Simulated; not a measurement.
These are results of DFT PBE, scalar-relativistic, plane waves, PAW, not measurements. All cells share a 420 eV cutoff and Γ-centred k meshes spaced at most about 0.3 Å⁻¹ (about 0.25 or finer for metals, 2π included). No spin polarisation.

All energies are static (0 K, no zero-point motion).

Question: Order these relaxed structures of Ti₃C by energy, lowest first, with the energy over the lowest of them.
1.

```xyz
4
Lattice="-1.5406 2.0950 4.5447 1.5406 -2.0950 4.5447 1.5406 2.0950 -4.5447" Properties=species:S:1:pos:R:3 pbc="T T T"
Ti    0.0000    2.0950    0.0000
Ti    0.0000    2.0950    3.1145
Ti    1.5406    0.0000    1.4302
C     0.0000    0.0000    0.0000
```

2.

```xyz
4
Lattice="3.0439 0.0000 0.0000 -1.5220 2.6361 0.0000 0.0000 0.0000 7.1792" Properties=species:S:1:pos:R:3 pbc="T T T"
Ti    0.0000    1.7574    1.1678
Ti    1.5220    0.8787    6.0114
Ti    0.0000    0.0000    3.5896
C     0.0000    0.0000    0.0000
```

Answer: 2 (0 meV/atom), 1 (14 meV/atom). Forms: cell 2 P-3m1; cell 1 Immm. Counting Ti atoms around C (those within 1.25 times the shortest such distance or 1.15 times the sum of covalent radii): cell 2 has C 6; cell 1 has C 6. Both come from invented guesses.

The k mesh leaves some 4 meV/atom of noise in the energy of each metallic cell. Cells relaxed within their symmetry can be saddle points. Some types were kept out of the candidates beforehand, so the set may lack a known form.
